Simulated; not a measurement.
**How far is this EuCl₂ from the hull?**

The calculation used DFT PBE, scalar-relativistic, plane waves, PAW. All cells share a 420 eV cutoff and Γ-centred k meshes spaced at most about 0.3 Å⁻¹ (2π included). Spin is collinear.

The zero of energy is the elements' standard structures at the same level (Cl₂ as a molecule); no fitted shifts are applied.

All energies are static (0 K, no zero-point motion). The 4f shell of Eu is treated without a Hubbard U, which places its levels poorly. The magnetic state reached may not be the lowest.

The competitors are the elements and 2 reference phases of this chemical system (from databases or known types: EuCl2, EuCl3), relaxed at the same level; other known phases may be missing.

The candidate was reached from: random cell.

```cif
data_structure
_symmetry_space_group_name_H-M 'Fm-3m'
_symmetry_Int_Tables_number 225
_cell_length_a 6.9909
_cell_length_b 6.9909
_cell_length_c 6.9909
_cell_angle_alpha 90.000
_cell_angle_beta 90.000
_cell_angle_gamma 90.000
_cell_volume 341.66
loop_
_atom_site_label
_atom_site_type_symbol
_atom_site_symmetry_multiplicity
_atom_site_Wyckoff_symbol
_atom_site_fract_x
_atom_site_fract_y
_atom_site_fract_z
_atom_site_occupancy
Eu1 Eu 4 b 0.50000 0.00000 0.00000 1
Cl1 Cl 8 c 0.25000 0.75000 0.75000 1
```

Task: Is it stable, and against what?

Result: Stable against them. Its formation energy is -2.426 eV/atom. The lowest competing phase at this composition is this:

```
phase    space group             source  share of atoms  ΔE_f (eV/atom)
EuCl2  Pnma (No. 62)  Materials Project          1.0000          -2.410
```

The candidate lies 16 meV/atom below this phase. The candidate matches no cell in the subsets of the Crystallography Open Database and the Materials Project at hand. So it is stable against the phases compared, though an unlisted phase or errors of the functional could undo that. Checks: no imaginary mode on a 2×2×2 q mesh. It has the fluorite type. It carries parallel moments up to 6.9 μB.
